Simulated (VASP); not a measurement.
## A VASP 6.6.1 single-point calculation on AgBr

INCAR

```
NELM = 90
NSW = 0
ISMEAR = -5
LDAUL = 2 -1
ISIF = 2
LDAU = .TRUE.
LREAL = .FALSE.
LDAUJ = 0 0
IBRION = -1
GGA = PE
LDAUTYPE = 2
LWAVE = .FALSE.
EDIFF = 1E-7
LMAXMIX = 4
NBANDS = 16
LASPH = .TRUE.
ENCUT = 520
LCHARG = .FALSE.
PREC = Accurate
SIGMA = 0.1
LDAUU = 6.0 0
```

KPOINTS

```
KPOINTS created by Atomic Simulation Environment
0
Gamma
8 8 8
0 0 0
```

POSCAR

```
Ag Br
 1.0000000000000000
     0.0000000000000000    2.8927333558999999    2.8927333558999999
     2.8493423555000001    0.0000000000000000    2.8927333558999999
     2.8493423555000001    2.8927333558999999    0.0000000000000000
 Ag  Br
   1   1
Cartesian
  0.0000000000000000  0.0000000000000000  0.0000000000000000
  2.8493423555000001  2.8927333558999999  2.8927333558999999
```

The recommended PBE PAW datasets give the neutral cell 18 valence electrons.

Command

```
mpirun -np 1 vasp_std
```

OSZICAR

```
N       E                     dE             d eps       ncg     rms          rms(c)
DAV:   1     0.101374744409E+03    0.10137E+03   -0.85954E+03  1920   0.997E+02
DAV:   2    -0.199933554063E+00   -0.10157E+03   -0.95631E+02  2352   0.218E+02
DAV:   3    -0.358043656212E+01   -0.33805E+01   -0.33753E+01  2264   0.416E+01
DAV:   4    -0.359757600629E+01   -0.17139E-01   -0.17139E-01  2472   0.325E+00
DAV:   5    -0.359774953374E+01   -0.17353E-03   -0.17353E-03  2320   0.315E-01    0.569E+00
DAV:   6    -0.357298845087E+01    0.24761E-01   -0.59253E-02  2200   0.317E+00    0.367E+00
DAV:   7    -0.358524671880E+01   -0.12258E-01   -0.50496E-02  2088   0.182E+00    0.777E-01
DAV:   8    -0.358668353291E+01   -0.14368E-02   -0.49364E-03  2216   0.653E-01    0.165E-01
DAV:   9    -0.358692226538E+01   -0.23873E-03   -0.46447E-04  2376   0.172E-01    0.351E-02
DAV:  10    -0.358696900185E+01   -0.46736E-04   -0.23364E-05  2504   0.423E-02    0.241E-02
DAV:  11    -0.358698940853E+01   -0.20407E-04   -0.22916E-05  2192   0.351E-02    0.239E-03
DAV:  12    -0.358698961965E+01   -0.21113E-06   -0.25094E-07  2488   0.503E-03    0.131E-03
DAV:  13    -0.358698968848E+01   -0.68830E-07   -0.18215E-07  2200   0.328E-03
   1 F= -.35869897E+01 E0= -.35869897E+01  d E =0.000000E+00
```

From OUTCAR

```
k-points           NKPTS =     59   k-points in BZ     NKDIM =     59   number of bands    NBANDS=     16

   NELECT =      18.0000    total number of electrons

   dimension x,y,z NGX =    30 NGY =   30 NGZ =   30
   dimension x,y,z NGXF=    60 NGYF=   60 NGZF=   60

  energy-cutoff  :      520.00
  volume of cell :       47.69
      direct lattice vectors                 reciprocal lattice vectors
     0.000000000  2.892733356  2.892733356    -0.175479089  0.172846902  0.172846902
     2.849342356  0.000000000  2.892733356     0.175479089 -0.172846902  0.172846902
     2.849342356  2.892733356  0.000000000     0.175479089  0.172846902 -0.172846902

 k-points in reciprocal lattice and weights: KPOINTS created by Atomic Simulation Env
   0.00000000  0.00000000  0.00000000       0.002
   0.12500000  0.00000000  0.00000000       0.016
   0.25000000  0.00000000  0.00000000       0.016
   0.37500000  0.00000000  0.00000000       0.016
   0.50000000  0.00000000  0.00000000       0.008
   0.12500000  0.12500000  0.00000000       0.008
   0.25000000  0.12500000  0.00000000       0.031
   0.37500000  0.12500000  0.00000000       0.031
   ...

 E-fermi :   2.7850

 k-point     1 :       0.0000    0.0000    0.0000
  band No.  band energies     occupation
      1     -11.5534      2.00000
      2      -1.4713      2.00000
      3      -1.4577      2.00000
      4      -1.3688      2.00000
      5      -1.3688      2.00000
      6      -1.3427      2.00000
      7       1.5361      2.00000
      8       1.5847      2.00000
      9       1.5847      2.00000
     10       4.3210      0.00000
     11      13.0367      0.00000
     12      13.0367      0.00000
     13      13.0977      0.00000
     14      14.7069      0.00000
     15      15.3367      0.00000
     16      15.3367      0.00000

 k-point     2 :       0.1250    0.0000    0.0000
  band No.  band energies     occupation
      1     -11.4951      2.00000
      2      -1.5977      2.00000
      3      -1.5751      2.00000
      4      -1.4141      2.00000
      5      -1.3419      2.00000
      6      -1.3252      2.00000
      7       0.9528      2.00000
      8       1.7429      2.00000
      9       1.7559      2.00000
     10       5.1318      0.00000
     11      11.9217      0.00000
     12      12.7983      0.00000
     13      12.9141      0.00000
     14      14.1839      0.00000
     15      14.2874      0.00000
     16      14.9330      0.00000

 k-point     3 :       0.2500    0.0000    0.0000
  band No.  band energies     occupation
      1     -11.3482      2.00000
      2      -1.8703      2.00000
      3      -1.8326      2.00000
      4      -1.6434      2.00000
      5      -1.2601      2.00000
      6      -1.2517      2.00000
      7       0.1683      2.00000
      8       2.1357      2.00000
      9       2.1630      2.00000
     10       6.4555      0.00000
     11      10.6557      0.00000
     12      11.6469      0.00000
     13      11.8262      0.00000
     14      14.5373      0.00000
     15      14.6064      0.00000
     16      14.6704      0.00000

 ...

  Total        0.5759944      0.4118402      0.4118402      0.0000000      0.0000000      0.0000000
  in kB       19.3525157     13.8371881     13.8371881      0.0000000      0.0000000      0.0000000
  external PRESSURE =      15.6756307 kB  Pullay stress =       0.0000000 kB

 POSITION                                       TOTAL-FORCE (eV/Angst)
 -----------------------------------------------------------------------------------
      0.00000      0.00000      0.00000         0.000000     -0.000000      0.000000
      2.84934      2.89273      2.89273        -0.000000      0.000000      0.000000
 -----------------------------------------------------------------------------------
    total drift:                               -0.000000      0.000000      0.000000

  FREE ENERGIE OF THE ION-ELECTRON SYSTEM (eV)
  ---------------------------------------------------
  free  energy   TOTEN  =        -3.5869896885 eV

  energy  without entropy=       -3.5869896885  energy(sigma->0) =       -3.58698969
```

It converged. Results: gap between bands v and c on the k mesh 1.60 eV; least direct gap on the k mesh 2.74 eV; pressure 1.6 GPa. Band v is the last that the valence electrons fill when counted band by band, and c is the next.

On sound settings PBE gives a gap of 0.63 eV on its mesh and a pressure of 1.9 GPa for the intended cell.

The run took about 18 s on one core of a shared host (Intel Xeon 6975P-C) and held 0.2 GiB at most.
